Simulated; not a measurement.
## Mixing energy, order and entropy in HfTa

Method: DFT PBE, scalar-relativistic, plane waves, PAW.

Settings: cutoff 420 eV, Γ-centred mesh 5×5×5 on the computed 20-atom cell, Gaussian smearing of 0.10 eV; no spin polarisation.

Cells of 20 atoms on a bcc lattice, 10 Ta, 10 Hf, each occupation relaxed without symmetry on a coarser mesh and computed once more. α is the first-shell Warren–Cowley parameter of unlike pairs (negative: unlike neighbours in excess, 0: random). ΔH counts from the elements in their standard crystals. 1 further cell, whose relaxation didn't end, left large forces or left the lattice, is left out.

```json
{"cell": "1", "α": "0.00", "ΔH (meV/atom)": "125", "V (Å³/atom)": "20.27", "rms shift from sites (Å)": "0.20"}
{"cell": "2", "α": "-0.25", "ΔH (meV/atom)": "119", "V (Å³/atom)": "20.28", "rms shift from sites (Å)": "0.14"}
```

Task: Weigh the mixing energy against the ideal entropy.

Result: Ideal mixing gives S = −k_B Σ x ln x = 0.693 k_B per atom (5.8 J/(mol K)), worth 60 meV/atom at 1000 K. The cell nearest to random, 1, has ΔH = 125 meV/atom. Against the pure elements it breaks even at T = ΔH/S = 2090 K; above that the solution beats the pure elements, but parting into two partly mixed solutions pays up to a higher temperature (2ΔH/k_B, 1.4 times as high, for a regular binary solution at equal shares), and compounds may beat both. ΔH includes the cost of putting the elements on this lattice where they prefer another, and what the coarser relaxation leaves, which can only raise it; vibrational entropy is left out. An error of 8 meV/atom in ΔH, as mesh and relaxation can leave, moves such a temperature by 130 K.

Task: Does the alloy prefer like or unlike neighbours?

Result: Across α from -0.25 to 0.00 the energy spans 6 meV/atom, a slope of 24 meV/atom per unit of α. That is within the noise of mesh and relaxation (about 8 meV/atom), so these cells show no preference.

The final mesh leaves forces up to 0.08 eV/Å and stresses up to 0.2 GPa.

Spin–orbit coupling is left out, which can shift energies with elements as heavy as these.

Cost: 5 runs of about 66 core-minutes in all (earlier runs that led there not counted), on Intel Xeon Platinum 8259CL (Skylake/Cascade Lake) (shared hosts).